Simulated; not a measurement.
The calculation used DFT PBE, scalar-relativistic, plane waves, PAW. Settings: cutoff 420 eV, Γ-centred meshes spaced at most about 0.3 Å⁻¹, and about 0.25 Å⁻¹ or finer for metals (2π included), Gaussian smearing. No spin polarisation.

These are static total energies at zero pressure.

Two forms of CaGe2N3 were relaxed alike.

A.

Space group C2/m (No. 12). a = 5.968 Å, b = 8.808 Å, c = 3.559 Å, α = 90.00°, β = 91.54°, γ = 90.00°
```csv
atom,site,symmetry,x,y,z
Ca,2a,2/m,0.0000,0.0000,0.0000
Ge,4g,2,0.5000,0.1398,0.0000
N,2d,2/m,0.5000,0.0000,0.5000
N,4e,-1,0.2500,0.2500,0.0000
```

B.

Space group P6/mmm (No. 191). a = 5.478 Å, b = 5.478 Å, c = 2.787 Å, α = 90.00°, β = 90.00°, γ = 120.00°
| atom | site | symmetry | x | y | z |
| --- | --- | --- | --- | --- | --- |
| Ca | 1a | 6/mmm | 0.0000 | 0.0000 | 0.0000 |
| Ge | 2c | -6m2 | 0.3333 | 0.6667 | 0.0000 |
| N | 3g | mmm | 0.5000 | 0.0000 | 0.5000 |

Question: Which would you expect to be lower, and how large is the difference?

Answer: A is lower, by 242 meV/atom. A has space group C2/m (No. 12), 15.6 Å³/atom and no gap on its mesh; B has space group P6/mmm (No. 191), 12.1 Å³/atom and no gap. The shortest distance is 1.78 Å (Ge–N) in A and 2.11 Å (Ge–N) in B. A holds Ge–Ge pairs (shortest 2.46 Å); in B the shortest Ge–Ge distance is 2.79 Å, near bonding range too. The lower one is the more open, so pressure narrows the difference. Even the lower one lies +0.31 eV/atom against the reference forms of the elements (uncorrected), so neither is stable at this level. In A, Ca is surrounded by 4 N at 2.66 Å and 6 Ge at 3.17–3.23 Å; Ge has 2 N at 1.78 Å, 2 N at 2.16 Å, 1 Ge at 2.46 Å and 3 Ca at 3.17–3.23 Å; around N on a site of symmetry 2/m lie 4 Ge at 2.16 Å; 1 more site not described. In B, Ca has 2 Ca at 2.79 Å, 12 N at 3.07 Å and 6 Ge at 3.16 Å; around Ge lie 6 N at 2.11 Å, 2 Ge at 2.79 Å, 3 Ca at 3.16 Å and 3 Ge at 3.16 Å; around N lie 4 Ge at 2.11 Å, 6 N at 2.74–2.79 Å and 4 Ca at 3.07 Å. Both come from invented guesses. The lowest form computed isn't among them: it has space group P-3m1 (No. 164), 11.5 Å³/atom and lies 0.30 eV/atom below the best shown.

In C2/m, P6/mmm an odd number of electrons in the primitive cell allows no gap without spin; a larger cell or a magnetic state could open one. A magnetic state wasn't ruled out in cells without spin, among them C2/m, P6/mmm. Cells relaxed within their symmetry can be saddle points. Some structure types and database cells were kept out of the candidates from the start, so a known form may be missing.
